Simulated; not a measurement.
The elements of this relaxed trial crystal are hidden behind letters.

```
lattice vectors (Å)
   5.3405    0.0000    0.0000
  -2.6703    4.6250    0.0000
   0.0000    0.0000    3.1631
fractional positions
X 0.0000 0.0000 0.0000
Z 0.3333 0.6667 0.5000
Z 0.6667 0.3333 0.5000
```

All numbers below come from DFT PBE, scalar-relativistic, plane waves, PAW. Cutoff 420 eV, Γ-centred 12×12×14 mesh (3-atom cell), Gaussian smearing of 0.10 eV, no spin polarisation.

| Property | Result |
| --- | --- |
| Space group | P6/mmm (No. 191) |
| Conventional cell | a = 5.341 Å, c = 3.163 Å |
| Volume per atom | 26.04 Å³ |
| Density | 5.32 g/cm³ |
| Energy over the elements | −0.12 eV/atom |
| Gap on the 12×12×14 mesh of the 3-atom cell | 0 eV (a metal) |

Energies are uncorrected and count from the elements' standard states at the same level.

Q: X is an s-block element of period 2 and Z is a p-block element of period 5. Which elements are they?

A: X = Li, Z = Sb, so the formula is LiSb2. Density times volume gives a mean mass of 5.32 × 26.04/1.6605 = 83.4 u per atom, and this set has 83.5 u. Among the elements that the hints allow, noble gases aside, only these give it. Li is surrounded by 2 Li at 3.16 Å and 12 Sb at 3.47 Å; Sb is surrounded by 5 Sb at 3.08–3.16 Å and 6 Li at 3.47 Å.

These runs have no spin–orbit coupling, which can matter for Sb. Symmetry constrained the relaxation, so the result can be a saddle point. Another cell of LiSb2 relaxed alike, in I4/mcm, lies 21 meV/atom lower, so this cell isn't the stable form at this level.

Wall-clock times, where recorded: PBE single point (6 atoms), 8.4 s; PBE cell relaxation (3 runs, 3 to 6 atoms), 52 s to 3.3 min each. They ran on one thread of Arm Neoverse V1. Launch command: `dft run input.yaml --threads 1 --pin off --max-ram 2560MiB --backend cpu --events-out ev --progress --plain --runs-dir out`. This isn't a like-for-like benchmark. The hosts were shared with other jobs. The program was a development build.
